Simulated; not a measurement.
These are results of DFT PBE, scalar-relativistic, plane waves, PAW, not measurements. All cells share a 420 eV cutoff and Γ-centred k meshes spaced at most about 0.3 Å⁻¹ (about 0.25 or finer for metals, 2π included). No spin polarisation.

All energies are static (0 K, no zero-point motion). Both are relaxed sheets, periodic along a and b.

Compare these two cells of TaSeS, each relaxed at this level.

A.

```cif
data_structure
_symmetry_space_group_name_H-M 'P 1'
_symmetry_Int_Tables_number 1
_cell_length_a 3.4402
_cell_length_b 3.4402
_cell_length_c 29.7852
_cell_angle_alpha 90.000
_cell_angle_beta 90.000
_cell_angle_gamma 120.000
_cell_volume 305.27
loop_
_atom_site_label
_atom_site_type_symbol
_atom_site_fract_x
_atom_site_fract_y
_atom_site_fract_z
_atom_site_occupancy
Ta1 Ta 0.00000 0.00000 0.28203 1
Se1 Se 0.66667 0.33333 0.33893 1
S1 S 0.33333 0.66667 0.23215 1
```

B.

```cif
data_structure
_symmetry_space_group_name_H-M 'P 1'
_symmetry_Int_Tables_number 1
_cell_length_a 3.4064
_cell_length_b 3.4064
_cell_length_c 30.3989
_cell_angle_alpha 90.000
_cell_angle_beta 90.000
_cell_angle_gamma 120.000
_cell_volume 305.48
loop_
_atom_site_label
_atom_site_type_symbol
_atom_site_fract_x
_atom_site_fract_y
_atom_site_fract_z
_atom_site_occupancy
Ta1 Ta 0.00000 0.00000 0.29305 1
Se1 Se 0.66667 0.33333 0.34980 1
S1 S 0.66667 0.33333 0.24346 1
```

Problem. Which form is favoured at zero pressure, and by what margin per atom?

Solution. B is lower, by 24 meV/atom. A has layer group p3m1 (No. 69), 3.4 Å²/atom and no gap on its mesh; B has layer group p3m1 (No. 69), 3.3 Å²/atom and no gap. Counting S or Se atoms around Ta (for each partner element, those within 1.25 times its shortest distance or 1.15 times the sum of covalent radii, where it is the nearest in units of that sum or under 1.3), A and B both have Ta 6. Both come from invented guesses.

The k mesh leaves some 4 meV/atom of noise in the energy of each metallic cell. These runs have no spin–orbit coupling, which can matter for Ta. In p3m1 an odd number of electrons in the primitive cell allows no gap without spin; a larger cell or a magnetic state could open one. A magnetic state wasn't ruled out in cells without spin, among them p3m1. Cells relaxed within their symmetry can be saddle points.
